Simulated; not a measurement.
CuP2, a known structure type with other elements, at an estimated volume

```xyz
6
Lattice="5.1342 0.0000 0.0000 0.0000 5.0783 0.0000 -0.4313 0.0000 3.6885" Properties=species:S:1:pos:R:3 pbc="T T T"
Cu    0.0000    0.0000    0.0000
Cu    2.3514    2.5391    1.8443
P     1.5213    1.5235    0.1623
P     0.8302    4.0626    1.6820
P     3.1816    3.5548    3.5262
P     3.8727    1.0157    2.0065
```

The numbers come from plane-wave PAW DFT: r2SCAN, no spin polarisation, 500 eV, 5×5×7 Γ-centred k points, gaussian occupations (width 0.2758 eV). Nothing was relaxed.

Problem. Metal or insulator?

Solution. It is a metal, with about 3.5 states/eV a cell as the mean within 0.25 eV of the Fermi level, mostly P p (80 %).

Problem. Which atom feels the largest force, and which way?

Solution. The largest is on P4 (and as large on other atoms): 1.29 eV/Å, components (-0.18, -0.13, 1.28). It makes 141° with the line to a nearest neighbour, Cu1 at 2.13 Å, pointing away from it.

Problem. Is the cell too large or too small?

Solution. The pressure is 9.4 GPa (compression positive), so with the atoms held at these fractions the cell would first expand; the forces are large, so a full relaxation may end otherwise. The principal stresses 1.5, 9.8, 17.0 GPa differ, so its shape would change too.

Problem. Is it stable against the elements?

Solution. 0.76 eV an atom against the elements' usual phases (free molecules for gases, crystals otherwise, with no correction for O₂ or N₂), so at this geometry it isn't bound against them. Relaxing would lower it.

Problem. Give the Bader charges.

Solution. Bader charges in e: Cu +0.19, P -0.09. In the mean Cu gives up most and P takes most.

Origin: a known structure type with other elements, at an estimated volume, so it need not be a known compound. Caveats: many states at the Fermi level without spin polarisation, so a magnetic state may lie lower; wide smearing.

Timing: the run behind this (6 atoms in its input) took 1.7 min of wall time on one thread (processor not recorded). The program was a development build.
